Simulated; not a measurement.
The cell is an ordered 6-atom cell of In2GaAs3 on the zincblende lattice (Imm2); cell and atoms were relaxed with r2SCAN. It is orthorhombic, Imm2 (No. 44); a = 4.209 Å, b = 12.637 Å, c = 5.971 Å in the conventional setting, 26.47 Å³ an atom. Around Ga lie 4 As at 2.45–2.50 Å; around As lie 2 Ga at 2.50 Å and 2 In at 2.64 Å; around In lie 4 As at 2.63–2.64 Å; around As lie 1 Ga at 2.45 Å and 3 In at 2.63–2.64 Å.

```
Ga As In
1.0
    -2.10467    6.31852    2.98532
     2.10467   -6.31852    2.98532
     2.10467    6.31852   -2.98532
Ga As In
1 3 2
Cartesian
  0.0000 0.0000 0.0088
  0.0000 6.3185 1.6418
  0.0000 2.0122 1.4135
  2.1047 4.3063 -1.5718
  0.0000 8.3914 0.0002
  0.0000 4.2457 0.0002
```

3 runs of the program on this cell differ in the functional (and in the settings that go with it). Levels are in eV from each run's valence top; v1 is the last filled band, c1 the first empty one.

Run A, mean stress +0.1 GPa (compression positive):

| point | v2 | v1 | c1 | c2 |
| --- | --- | --- | --- | --- |
| Γ | -0.04 | 0.00 | 0.56 | 2.60 |
| X | -0.65 | -0.36 | 1.92 | 2.48 |
| F₀ | -2.26 | -1.40 | 2.38 | 2.47 |
| Λ₀ | -0.86 | -0.79 | 1.61 | 1.93 |

Run B, mean stress +2.2 GPa (compression positive):

| point | v2 | v1 | c1 | c2 |
| --- | --- | --- | --- | --- |
| Γ | -0.07 | -0.05 | 0.00 | 1.92 |
| X | -0.59 | -0.33 | 1.30 | 1.82 |
| F₀ | -2.08 | -1.30 | 1.78 | 1.87 |
| Λ₀ | -0.81 | -0.72 | 0.92 | 1.21 |

Run C, mean stress 0.0 GPa (compression positive):

| point | v2 | v1 | c1 | c2 |
| --- | --- | --- | --- | --- |
| Γ | -0.06 | 0.00 | 0.24 | 2.22 |
| X | -0.62 | -0.34 | 1.58 | 2.10 |
| F₀ | -2.15 | -1.34 | 2.06 | 2.15 |
| Λ₀ | -0.84 | -0.75 | 1.24 | 1.58 |

Task: Match the runs to PBE, r2SCAN, HSE06.

Result: A is HSE06, B is PBE, C is r2SCAN. In order of the gap: PBE 0, r2SCAN 0.24, HSE06 0.56 eV.

No spin polarisation. The prototype was imposed, so other structures may be more stable.

Spin-orbit coupling is left out, which matters wherever the heavy atoms make up the band edges.

The stress of a hybrid is loosely converged in these runs.

Wall times with 6 atoms in the input: PBE band structure, 18 s; r2SCAN single point, 22 s; PBE relaxation, 58 s; r2SCAN relaxation, 63 s; HSE06 single point, 3 min. They ran on 4 threads of Intel Xeon Platinum 8488C (Sapphire Rapids). Launch command: `dft run input.yaml --threads 4 --pin off --max-ram 6451MiB --backend cpu --events-out ev --progress --plain --runs-dir out`. The times give a sense of scale, and aren't a controlled comparison. The hosts were shared with other jobs. The program was a development build.
